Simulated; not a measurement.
Stackings of close-packed layers of Cr (one atom a layer), each relaxed to a stress under 0.05 GPa; h and k mark layers whose two neighbours have the same or different letters; energies count from the stacking AB (P6_3/mmc).

Level of theory: DFT PBEsol, scalar-relativistic, plane waves, PAW.

Cutoff 420 eV, Gaussian smearing of 0.10 eV, energies at zero smearing, symmetry of each start kept, no spin polarisation.

```csv
start,atoms,k mesh,excess energy (meV/atom),excess energy on a denser mesh (meV/atom),spacing of like layers (Å),a (Å),denser mesh
ABC (kkk),3,21×21×7,-17.5,-17.7,2.157,2.478,33×33×14
ABAC (khkh),4,21×21×5,-10.8,-11.8,2.174,2.468,33×33×10
ABCACB (hkkhkk),6,21×21×4,-15.0,-15.9,2.166,2.473,33×33×8
ABABCBCAC (khhkhhkhh),9,21×21×3,-7.6,-7.9,2.177,2.466,33×33×6
ABABCBC (khhkhhk),7,21×21×3,-10.3,-10.9,2.175,2.468,33×33×6
```

Zero in every row: gap on the mesh (eV).

Spin polarisation was left out, and a magnetic state may lie lower.

Small energy differences in metals hang on the k mesh (about 10 mJ/m² or 1 to 2 meV/atom on the mesh of the relaxation).

The reference crystal is a form of Cr, which isn't its usual structure.

Cost: 5 runs of about 12 core-minutes in all, on Arm Neoverse V2 (shared hosts).